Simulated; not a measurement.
Cu Kα1 powder pattern (kinematic, no thermal factors).
2θ (°) (relative intensity): 12.02 (49), 15.79 (19), 18.18 (3), 24.17 (82), 25.50 (33), 25.65 (11), 27.68 (100), 28.56 (32), 29.14 (82), 31.89 (10), 34.32 (35), 36.60 (2), 36.72 (1), 36.83 (28), 36.95 (13), 39.43 (23), 40.30 (1), 41.27 (7), 43.44 (45), 43.74 (5), 46.10 (18), 46.69 (37), 47.55 (8), 47.82 (3), 48.68 (13), 49.03 (2), 49.32 (12), 49.50 (4), 52.72 (19), 52.90 (11), 52.99 (9), 53.42 (9), 55.06 (13), 55.13 (10), 57.15 (4), 57.74 (21), 58.23 (1), 59.13 (4), 60.41 (13), 60.50 (6), 61.69 (6), 62.57 (10), 63.58 (4), 67.71 (5), 67.94 (8), 69.29 (9), 69.59 (2), 69.75 (6), 69.81 (8), 69.95 (2), 71.37 (9), 72.39 (2), 72.75 (9), 74.20 (6), 74.92 (6), 76.87 (13), 77.72 (3), 78.08 (3), 78.37 (2), 80.85 (3), 81.14 (10), 81.21 (5), 81.57 (2), 82.27 (5), 83.12 (10), 83.52 (7), 84.65 (1), 85.00 (3), 85.83 (6), 85.84 (6), 86.46 (1), 86.77 (1), 87.32 (5), 87.73 (7)

The pattern is computed from a structure relaxed with DFT PBE, scalar-relativistic, plane waves, PAW. Collinear spin, ending at 0.1 μB a primitive cell. Its elements are I, Ti.

Give the structure.

TiI4.
Space group Cmmm (No. 65). a = 9.753 Å, b = 11.214 Å, c = 3.935 Å, α = 90.00°, β = 90.00°, γ = 90.00°
```
atom  site  symmetry       x       y       z
  Ti    2a       mmm  0.0000  0.0000  0.0000
   I    4g       2mm  0.7251  0.0000  0.0000
   I    4j       m2m  0.5000  0.3211  0.5000
```

A pattern alone doesn't exclude other cells with like lines; this is the one computed.

It was reached by relaxing an invented guess, and it needn't be the stable form of this composition. No dispersion correction is applied, so the spacing between layers, chains or molecules is poorly fixed.

Of two of the runs behind this (inputs of 5 atoms), the shorter took 7.8 min of wall time and the longer 29 min, on one thread of Intel Xeon at 2.7 GHz. Among them: PBE cell relaxation, 29 min. Launch command: `dft run input.yaml --threads 1 --pin off --max-ram 2560MiB --backend cpu --events-out ev --progress --plain --runs-dir out`. The hosts were shared with other jobs. The program was a development build.
